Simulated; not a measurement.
The system is BaPb.

```
Ba Pb
1.0
     0.00000    3.61849    3.61849
     3.61849    0.00000    3.61849
     3.61849    3.61849    0.00000
Ba Pb
1 1
Direct
  0.00000 0.00000 0.00000
  0.50000 0.50000 0.50000
```

The cell was built by a generator and needn't be a form met in nature.

```yaml
Program: an electronic-structure code
Task: relaxation of cell and atoms
Functional: LDA
Potentials_or_basis: built-in PAW
Cutoff: "420 eV (not typed: the program's choice for these potentials)"
k_mesh: 5 × 5 × 5
Occupations: fermi-dirac, width 0.05 eV
Spin: no spin polarisation
```

At the start: volume 47.38 Å³/atom.

Q: How do energy, volume and symmetry change on relaxing?

A: It ends after 5 steps and the volume is 42.68 Å³/atom (-9.9 %); space group Fm-3m (No. 225, to 0.05 Å).

Step by step:
```
step  energy change (eV)  largest force (eV/Å)  volume (Å³)
   1              0.0000                0.0000        94.76
   2             -0.0599                0.0000        88.30
   3             -0.0673                0.0000        84.77
   4             -0.0676                0.0000        85.36
   5             -0.0673                0.0000        85.36
```

Final structure:
```cif
data_structure
_symmetry_space_group_name_H-M 'P 1'
_symmetry_Int_Tables_number 1
_cell_length_a 4.9422
_cell_length_b 4.9422
_cell_length_c 4.9422
_cell_angle_alpha 60.000
_cell_angle_beta 60.000
_cell_angle_gamma 60.000
_cell_volume 85.36
loop_
_atom_site_label
_atom_site_type_symbol
_atom_site_fract_x
_atom_site_fract_y
_atom_site_fract_z
_atom_site_occupancy
Ba1 Ba 0.00000 0.00000 0.00000 1
Pb1 Pb 0.50000 0.50000 0.50000 1
```

Caveat: the plane-wave basis is chosen anew once the cell has moved, so the energies of steps on either side of that aren't comparable; the PAW data sets come from PBE, with cores solved anew for the run's functional, which leaves a small shift of forces and pressure.

Run time: the LDA cell relaxation behind this (2 atoms in its input) took 1.5 s of wall time on 2 threads of AMD EPYC 9R45 (Zen 5), with a peak memory of 0.42 GiB. Launch command: `dft run input.yaml --threads 2 --pin off --max-ram 5632MiB --backend cpu --events-out ev --progress --plain --runs-dir out`. The host was shared, so the time is rough. The program was a development build.
